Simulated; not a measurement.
Put LiAl4As4 in P1 (No. 1): Li on 1a; Al on 1a, 1a, 1a and 1a; As on 1a, 1a, 1a and 1a. The cell of LiAl4As4 is invented: 4-connected net, two elements spread over the vertices, guests in its cages (guest Li).

Level of theory: DFT PBE, scalar-relativistic, plane waves, PAW. Cutoff 420 eV, Γ-centred mesh, Gaussian smearing, no spin polarisation.

Energies over the elements count from the elements' standard structures at the same level, with no fitted energy shifts.

**Question.** Predict the relaxed structure.

**Answer.**

Space group P1 (No. 1). a = 5.695 Å, b = 6.051 Å, c = 7.957 Å, α = 108.18°, β = 106.92°, γ = 100.30°
```tsv
atom	site	symmetry	x	y	z
Li	1a	1	0.4396	0.4439	0.9889
Al	1a	1	0.0069	0.7530	0.0903
Al	1a	1	0.6794	0.9255	0.9047
Al	1a	1	0.2213	0.4463	0.4237
Al	1a	1	0.2665	0.0394	0.4487
As	1a	1	0.0332	0.7800	0.5779
As	1a	1	0.0054	0.3407	0.0754
As	1a	1	0.2580	0.9439	0.9303
As	1a	1	0.5898	0.8273	0.5601
```

Li is surrounded by 2 As at 2.77–2.86 Å, 2 Al at 3.16–3.34 Å and 1 As at 3.31 Å; Al on its first site is surrounded by 2 As at 2.46–2.53 Å, 2 Al at 2.61–2.62 Å and 1 Li at 3.16 Å; Al on its second site is surrounded by 3 As at 2.49–2.52 Å and 1 Al at 2.61 Å; around As on its first site lie 2 As at 2.49–2.56 Å and 2 Al at 2.52–2.59 Å; 5 more sites not described. Another local minimum with the same sites may exist.

**Question.** Where does its energy lie, and is it a metal?

**Answer.** The energy over the elements is −0.03 eV/atom and the gap on the 8×8×6 mesh of the 9-atom cell is 0 eV (a metal). The formation energy is too near zero to say whether this cell lies below the elements.

The last run used Gaussian smearing of 0.10 eV. The k mesh leaves some 4 meV/atom of noise in the energy of each metallic cell. An odd number of electrons in the primitive cell allows no gap without spin; a larger cell or a magnetic state could open one. The cell is a metal run without spin; a magnetic state may lie lower. The reference form of As is held partly by dispersion forces, which this level lacks.

Wall time of the runs with 9 atoms in the input, where recorded: PBE single point, 27 s; PBE cell relaxation (2 runs), 7.9 to 40 min each. They ran on one thread of Arm Neoverse V1. Launch command: `dft run input.yaml --threads 1 --pin off --max-ram 2560MiB --backend cpu --events-out ev --progress --plain --runs-dir out`. This isn't a like-for-like benchmark. The hosts were shared with other jobs. The program was a development build.
